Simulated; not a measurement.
The cell is CaZn2N2, CaAl2Si2 type; cell and atoms were relaxed with r2SCAN. Space group P-3m1 (No. 164), trigonal; a = 3.440 Å, c = 5.978 Å in the conventional setting, 12.25 Å³ an atom. Around Ca lie 6 N at 2.53 Å; around Zn lie 4 N at 2.07–2.25 Å; around N lie 4 Zn at 2.07–2.25 Å and 3 Ca at 2.53 Å.

3 runs of a PAW code on this cell differ in the functional (and in the settings that go with it). Levels are in eV from each run's valence top; v1 is the last filled band, c1 the first empty one.

Run A, mean stress +0.9 GPa (compression positive):

| point | v2 | v1 | c1 | c2 |
| --- | --- | --- | --- | --- |
| Γ | 0.00 | 0.00 | 1.89 | 4.63 |
| M | -2.08 | -1.48 | 3.50 | 5.80 |
| K | -2.20 | -2.12 | 6.17 | 6.17 |

Run B, mean stress +2.3 GPa (compression positive):

| point | v2 | v1 | c1 | c2 |
| --- | --- | --- | --- | --- |
| Γ | 0.00 | 0.00 | 1.64 | 4.29 |
| M | -2.07 | -1.44 | 3.28 | 5.46 |
| K | -2.15 | -2.03 | 5.80 | 5.80 |

Run C, mean stress +0.7 GPa (compression positive):

| point | v2 | v1 | c1 | c2 |
| --- | --- | --- | --- | --- |
| Γ | 0.00 | 0.00 | 2.56 | 5.34 |
| M | -2.12 | -1.51 | 4.21 | 6.53 |
| K | -2.23 | -2.15 | 6.91 | 6.91 |

Q: Match the runs to HSE06, DDH-PBE0, PBE0.

A: A is HSE06, B is DDH-PBE0, C is PBE0. In order of the gap: DDH-PBE0 1.64, HSE06 1.89, PBE0 2.56 eV.

No spin polarisation. The prototype was imposed, so other structures may be more stable.

The stress of a hybrid is loosely converged in these runs.

The meshes of the hybrids are coarse, so their gaps aren't converged to the digits shown.

Cost: 7 timed runs behind this (inputs of 5 atoms) needed 3.3 s to 2.5 min of wall time each (median 58 s), on 4 threads of Intel Xeon Platinum 8375C (Ice Lake). Among them: PBE band structure, 3.3 s; r2SCAN relaxation, 23 s; PBE relaxation, 41 s; PBE0 single point, 58 s; HSE06 single point, 62 s. The times give a sense of scale, and aren't a controlled comparison. The hosts were shared, and the program was a development build.
